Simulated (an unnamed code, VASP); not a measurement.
# Two plane-wave programs on CrCuO4

```
Cu Cr O
1.0
     2.75272    3.77129    0.00003
     2.74107   -3.76371   -0.00001
    -0.00003   -0.00003   -5.84995
Cu Cr O
2 2 8
Direct
  0.00020 0.99958 0.99980
  0.00021 0.99959 0.49980
  0.35955 0.61890 0.74979
  0.64085 0.38028 0.24980
  0.26367 0.75437 0.98347
  0.73673 0.24480 0.48347
  0.73674 0.24480 0.01613
  0.26367 0.75437 0.51612
  0.21188 0.23579 0.74980
  0.78852 0.76338 0.24980
  0.27644 0.29741 0.24980
  0.72396 0.70176 0.74979
```

Alike in both runs: functional PBE; k mesh 4 × 4 × 3; collinear spin; Hubbard terms Cr d U = 2.13 eV, Cu d U = 4.76 eV.

The unnamed code relaxed the structure, and its values are those at the end. VASP's run is a single point on that final structure, the one shown.

```csv
,VASP,unnamed code
version,VASP 6.6.1,unnamed code
potentials or method,"VASP PAW PBE potentials, release 64 (Cu, Cr_pv, O)",PAW plane waves
plane-wave cutoff (eV),520,420
occupations,"fermi-dirac, width 0.1 eV",fermi-dirac
valence electrons in the cell,94,114
```

The unnamed code gave:

- pressure (GPa): 20.0
- rms of the force components (eV/Å): 0.001
- net moment per atom (μB): 0.00
- size of the moment on the site where the two differ most (μB): 0.62

What did VASP give for the same quantities?

Pressure (GPa): 18.6; rms of the force components (eV/Å): 0.169; net moment per atom (μB): 0.00; size of the moment on the site where the two differ most (μB): 0.66.

Site moments also hang on the region over which each program counts them. The programs project onto different local orbitals, so the same U acts differently. The two sets of potentials don't hold the same shells in valence. The unnamed code warned: «relaxation_start_displaced».

 A k mesh can miss the band edges. The state reached can hang on the start; a lower one may exist.

How long it took:

- unnamed code: 19 min of wall time on 2 threads of an Arm Neoverse V2, started by `dft run input.yaml --threads 2 --pin off --max-ram 4096MiB --backend cpu --events-out ev --progress --plain --runs-dir out`.

Each time is that of a single run on a shared host, so it is rough. The unnamed code's time covers its whole relaxation, of 22 steps. The unnamed code was a development build.
